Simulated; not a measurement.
Structure search for Te5Pd

The calculation used DFT PBE, scalar-relativistic, plane waves, PAW. All cells share a 420 eV cutoff and Γ-centred k meshes spaced at most about 0.3 Å⁻¹ (about 0.25 or finer for metals, 2π included). No spin polarisation.

The zero of energy is the elements' standard structures at the same level; no fitted shifts are applied.

All energies are static (0 K, no zero-point motion). The comparison covers the computed candidates alone. Weakly bound directions are ill-defined at this level, which has no dispersion term (P6/mmm), and this can change margins and order among such cells. Spin–orbit coupling, which can matter for Te, is left out. The reference form of Te is held partly by dispersion forces, which this level lacks.

Invented guesses were relaxed alike, and ends that match in structure were merged. ΔE counts from the first row. Coordination counts Te atoms around Pd (those within 1.25 times the shortest such distance or 1.15 times the sum of covalent radii, 1.27 where that leaves under three; the shortest distance is added where it exceeds 1.18 times the sum of covalent radii). The ends were matched against large subsets of the Crystallography Open Database and the Materials Project, so a missing match doesn't prove that a structure is unreported.

| # | reached from | type and space group | atoms | Å³/atom | coordination | ΔE (meV/atom) | gap on mesh (eV) | in databases |
| --- | --- | --- | --- | --- | --- | --- | --- | --- |
| 1 | Ti5Si type (R32) | R32 (No. 155) | 6 | 29.6 | Pd 6 | 0 | 0.00 | no match |
| 2 | random cell | P-43m (No. 215) | 6 | 40.8 | Pd 4 | 376 | 0.00 | no match |
| 3 | LaCo5 type (P6/mmm) | P6/mmm (No. 191) | 6 | 31.5 | Pd 6 from 3.4 Å | 514 | 0.00 | no match |
| 4 | Be5Au type (F-43m) | F-43m (No. 216) | 6 | 28.9 | Pd 16 from 3.7 Å | 560 | 0.00 | no match |

The lowest: Space group R32 (No. 155), trigonal, a = 7.579 Å, c = 10.707 Å. Te on a site of symmetry 3 is surrounded by 4 Te at 2.99–3.09 Å; around Te on a site of symmetry 2 lie 2 Pd at 2.83 Å and 2 Te at 2.99 Å; Pd is surrounded by 6 Te at 2.83 Å. Its energy over the elements is +0.08 eV/atom. The separate elements lie lower, so it is unstable against them. An observed structure of this formula, if there is one, may be missing.

```
Te Pd
1.0
     3.78934    2.18777    3.56888
    -3.78934    2.18777    3.56888
     0.00000   -4.37555    3.56888
Te Pd
5 1
Cartesian
  0.0000 0.0000 1.5454
  0.2269 2.1878 3.5689
  -2.0081 -0.8974 3.5689
  0.0000 0.0000 9.1612
  1.7812 -1.2904 3.5689
  0.0000 0.0000 5.3533
```

The second: Space group P-43m (No. 215), cubic, a = 6.258 Å. Te on a site of symmetry 3m has 1 Pd at 2.56 Å and 1 Te at 2.86 Å; Te on a site of symmetry -43m has 4 Te at 2.86 Å; around Pd lie 4 Te at 2.56 Å. Counting Te atoms around Pd, the first has Pd 6 and the second has Pd 4. The first holds Te–Te bonds in all directions (shortest 2.99 Å); the second holds Te–Te units of three or more atoms (shortest 2.86 Å). Cells relaxed within their symmetry can be saddle points.

```cif
data_structure
_symmetry_space_group_name_H-M 'P-43m'
_symmetry_Int_Tables_number 215
_cell_length_a 6.2580
_cell_length_b 6.2580
_cell_length_c 6.2580
_cell_angle_alpha 90.000
_cell_angle_beta 90.000
_cell_angle_gamma 90.000
_cell_volume 245.07
loop_
_atom_site_label
_atom_site_type_symbol
_atom_site_symmetry_multiplicity
_atom_site_Wyckoff_symbol
_atom_site_fract_x
_atom_site_fract_y
_atom_site_fract_z
_atom_site_occupancy
Te1 Te 4 e 0.76389 0.76389 0.76389 1
Te2 Te 1 b 0.50000 0.50000 0.50000 1
Pd1 Pd 1 a 0.00000 0.00000 0.00000 1
```

Some candidate types were left out of the draw beforehand, so a known form may be missing.
